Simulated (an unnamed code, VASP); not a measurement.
# Cd2SeS (CuAu-ordered zincblende type (invented)) in two plane-wave programs, part 2 of 2

One calculation is typed for both programs; each brings its own data sets. How far apart do they land? The cell is generated by rule, not measured, and may not be a known phase. The cell is taken from a series of runs on this material, whose earlier steps may have relaxed, scaled, displaced or heated it; both programs get it as it stands.

VASP 6.6.1 and the unnamed code.

So far: The starting structure; the unnamed code: relaxation of cell and atoms, PBE, pair 1; VASP: relaxation of cell and atoms, PBE, pair 1; Side by side.

## Step 5: VASP: relaxation of cell and atoms, PBE, pair 2

Level of this step: PBE; plane waves and PAW (S, Se, Cd); invented cell (VASP).

The relaxed volume is the usual yardstick between codes: in a stiff, nearly cubic crystal its relative difference is about their pressure difference at one cell divided by the bulk modulus.

Contents of INCAR:

```
SYSTEM = Cd2SeS
PREC = Accurate
ENCUT = 500
EDIFF = 1E-07
NELM = 120
ISMEAR = 0
SIGMA = 0.02
LREAL = .FALSE.
ALGO = Normal
GGA = PE
NBANDS = 24
LORBIT = 11
LWAVE = .FALSE.
LCHARG = .FALSE.
ISIF = 3
IBRION = 2
NSW = 80
EDIFFG = -0.005
LASPH = .TRUE.
GGA_COMPAT = .FALSE.
NELMIN = 4
EFERMI = MIDGAP
KPAR = 2
```

Contents of POSCAR:

```
Cd2SeS
1.0
    4.2912600000      0.0000000000      0.0000000000
    0.0000000000      4.2912600000      0.0000000000
    0.0000000000      0.0000000000      6.0515000000
S Se Cd
1 1 2
Direct
    0.0000000000      0.0000000000      0.0000000000
    0.5000000000      0.5000000000      0.5000000000
    0.0000000000      0.5000000000      0.2376618194
    0.5000000000      0.0000000000      0.7623381806
```

Contents of KPOINTS:

```
Automatic mesh
0
Gamma
6 6 6
0 0 0
```

The projector-augmented-wave data sets are S, Se and Cd (PBE family, release 64).

The run is started by

```bash
> mpirun -np 2 vasp_std
```

Numbers of over 12 decimals in the logs are rounded to 6 here.

What it wrote:

```text
[... set-up lines as in an earlier step ...]
 entering main loop
       N       E                     dE             d eps       ncg     rms          rms(c)
DAV:   1     0.227171800955E+03    0.22717E+03   -0.16660E+04  1920   0.130E+03
DAV:   2    -0.145106011790E+01   -0.22862E+03   -0.22132E+03  2256   0.322E+02
DAV:   3    -0.124853319377E+02   -0.11034E+02   -0.10997E+02  2312   0.703E+01
DAV:   4    -0.125675128257E+02   -0.82181E-01   -0.82157E-01  2224   0.618E+00
[...]
DAV:  14    -0.116206457670E+02   -0.56743E-06   -0.24550E-06  2080   0.944E-03    0.237E-03
DAV:  15    -0.116206459691E+02   -0.20212E-06   -0.42098E-07  1832   0.355E-03    0.171E-03
DAV:  16    -0.116206459100E+02    0.59103E-07   -0.25098E-07  1824   0.314E-03
   1 F= -.11620646E+02 E0= -.11620646E+02  d E =-.116206E+02
[... from here on, the cycles between the ionic steps are left out ...]
   2 F= -.11620939E+02 E0= -.11620939E+02  d E =-.292785E-03
   3 F= -.11620953E+02 E0= -.11620953E+02  d E =-.306747E-03
   4 F= -.11620953E+02 E0= -.11620953E+02  d E =-.306654E-03
   5 F= -.11620969E+02 E0= -.11620969E+02  d E =-.160003E-04
   6 F= -.11620983E+02 E0= -.11620983E+02  d E =-.303558E-04
[...]
reached required accuracy - stopping structural energy minimisation
```

Hardware: 2 MPI ranks of AMD EPYC 9R45 (Zen 5), shared host.

Parts of OUTCAR (step 5):

```text
  Total       -0.0066530     -0.0066530      0.0070656      0.0000000      0.0000000      0.0000000
  in kB       -0.0952503     -0.0952503      0.1011583      0.0000000      0.0000000      0.0000000
  external PRESSURE =      -0.0297808 kB  Pullay stress =       0.0000000 kB

 POSITION                                       TOTAL-FORCE (eV/Angst)
 -----------------------------------------------------------------------------------
      4.29568      0.00000     -0.00000        -0.000000     -0.000000      0.000000
      2.14784      2.14784      3.03225        -0.000000      0.000000      0.000000
      0.00000      2.14784      1.44382        -0.000000     -0.000000     -0.002194
      2.14784      4.29568      4.62068         0.000000     -0.000000      0.002194
 -----------------------------------------------------------------------------------
    total drift:                                0.000000      0.000000     -0.000000

  FREE ENERGIE OF THE ION-ELECTRON SYSTEM (eV)
  ---------------------------------------------------
  free  energy   TOTEN  =       -11.6209829194 eV

  energy  without entropy=      -11.6209829194  energy(sigma->0) =      -11.62098292

[... 2 parts as in an earlier step ...]

[... 2 further parts left out ...]
[key lines of the parts left out:]
E-fermi :   1.0534
```

## Step 6: unnamed code: relaxation of cell and atoms, PBE, pair 2

The same cell, functional, mesh and smearing now go to the unnamed code, which takes its cutoff from its data sets.

The cell is taken from a series of runs on this material, whose earlier steps may have relaxed, scaled, displaced or heated it; both programs get it as it stands.

Contents of input.yaml:

```yaml
crystal:
  lattice:
    - [4.2912604804, 0.0, 0.0]
    - [0.0, 4.2912604804, 0.0]
    - [0.0, 0.0, 6.0515004633]
  atoms:
    - { symbol: S, position: [0.0, 0.0, 0.0] }
    - { symbol: Se, position: [0.5, 0.5, 0.5] }
    - { symbol: Cd, position: [0.0, 0.5, 0.2376618506] }
    - { symbol: Cd, position: [0.5, 0.0, 0.7623381494] }
kpoints:
  mp_grid: { grid: [6, 6, 6] }
hamiltonian:
  xc: pbe
scf:
  occupations: { method: gaussian, width: 0.02 }
output:
  forces: true
  stress: true
  eigenvalues: true
  write_density: true
  write_potential: true
  elf: true
  volumetric_format: npy
relax:
  adjacent_minimum: "off"
  f_tol: 0.005
  max_steps: 80
  cell: { stress_tol: 0.05 }
```

The run is started by

```bash
> dft run input.yaml --threads 2 --pin off --max-ram 5120MiB --backend cpu --events-out ev --progress --plain --runs-dir out
```

What it wrote:

```text
[...]
Crystal: 4 atoms, lattice volume = 111.438 Å³
Basis set: ecut = 420 eV, 2173 PW (Γ), exchange–correlation on 60×60×90 points (8 copies of the dense FFT grid, shifted against one another)
Bands: 38, of which v1, the nominal top of the filled ones, is band 31 counted from 1 (30 counted from 0)
Symmetry: 8 space group operations
[...]
k-points: 40 of 216 (time reversal used)
[...]
--- Relaxed structure (3 steps of the walk, 3 accepted, 1 SCFs on fresh bases) ---
[...]
cell:  # Å, volume = 111.2973 Å³
    - [4.287543, 0, 0]
    - [0, 4.287543, 0.0]
    - [0, 0.0, 6.054351]
  atoms:
    - { symbol: S, position: [0, 0, 0] }
    - { symbol: Se, position: [0.5, 0.5, 0.500000] }
    - { symbol: Cd, position: [0, 0.5, 0.237990] }
    - { symbol: Cd, position: [0.5, 0, 0.762010] }
[key lines of the parts left out:]
SCF converged after 5 iterations
Free energy (F): -22882.598846 eV
Fermi energy:    6.900488 eV
P = ⅓ Tr σ = 0.0028 GPa (0.028 kbar)
```

Run time: 43 s. Hardware: 2 threads of Intel Xeon Platinum 8259CL at 2.50GHz (Skylake/Cascade Lake), shared host; peak memory 0.53 GiB.

## Step 7: Side by side

What differs besides the data sets and the points named for the pairs above, as far as they apply: the data sets hold 62 valence electrons in the unnamed code (on its default PAW (the set named soft_2) files) and 36 in VASP. Total energies have different zeros and are not compared.

The two programs side by side:

```csv
quantity,unnamed code,VASP,difference
volume (Å³),111.30,111.91,-0.55 %
"edge a after relaxation, in the typed setting (Å)",4.287,4.296,-0.19 %
"edge c after relaxation, in the typed setting (Å)",6.054,6.064,-0.17 %
```

## Step 8: Results

```json
{"difference in volume (relaxation of cell and atoms, PBE, pair 1)": "-0.53 %", "difference in volume (relaxation of cell and atoms, PBE, pair 2)": "-0.55 %"}
```

**Reading.** The difference in volume is -0.55 % (relaxation of cell and atoms, PBE, pair 2), within the 1.2 % picked in this series as the mark of a large difference, as far as the stopping tolerances let one tell. The data sets hold unlike numbers of valence electrons (62 in the unnamed code and 36 in VASP), so part of the differences may come from the potentials. 1 further pair of this series is not shown here. Such differences can come from data sets, numerical settings and the points named under the comparisons, not from the functional's error against experiment.

[Lines on the potential files, build, host, timing and source positions are cut from VASP's logs without a mark.]

[Logs are printed without paths, hosts, clocks, repeated set-up lines and the standing remarks that a program may print on its own settings, such as how far it seeks lower states.]

[Hosts, paths, dates, database ids (printed as entryN), source tags and the programs' standing remarks are cut or masked in the printed files.]

[VASP runs that did not converge can be left out without a line of their own.]
